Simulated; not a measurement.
## Equation of state of osmium, omega (AlB2-type)

All numbers below come from DFT, BLYP, plane waves (420 eV) with PAW, scalar-relativistic. (PAW data from PBE, frozen cores regenerated.)

The cell is scaled uniformly from the relaxed one, with fractional coordinates and shape fixed. Energies are extrapolated to zero smearing, pressures are those at the given smearing. Magnetic state: spin not included.

```
V (Å³/atom)  E − E₀ (meV/atom)  P (GPa)
     13.505              280.7    55.85
     14.119              113.5    32.72
     14.733               25.4    14.42
     15.347               -0.1    -0.06
     15.961               23.9   -11.49
     16.575               86.9   -20.47
     17.189              180.4   -27.50
```

Question: Fit a third-order Birch-Murnaghan equation.

Answer: V₀ = 15.33 Å³/atom, B₀ = 322 GPa, B₀′ = 4.9.

Run times: 7 timed runs behind this (BLYP equation of state; inputs of 3 atoms) took 4.2 to 7.1 s of wall time each (median 4.5 s), on 2 threads (processor not recorded). The program was a development build.
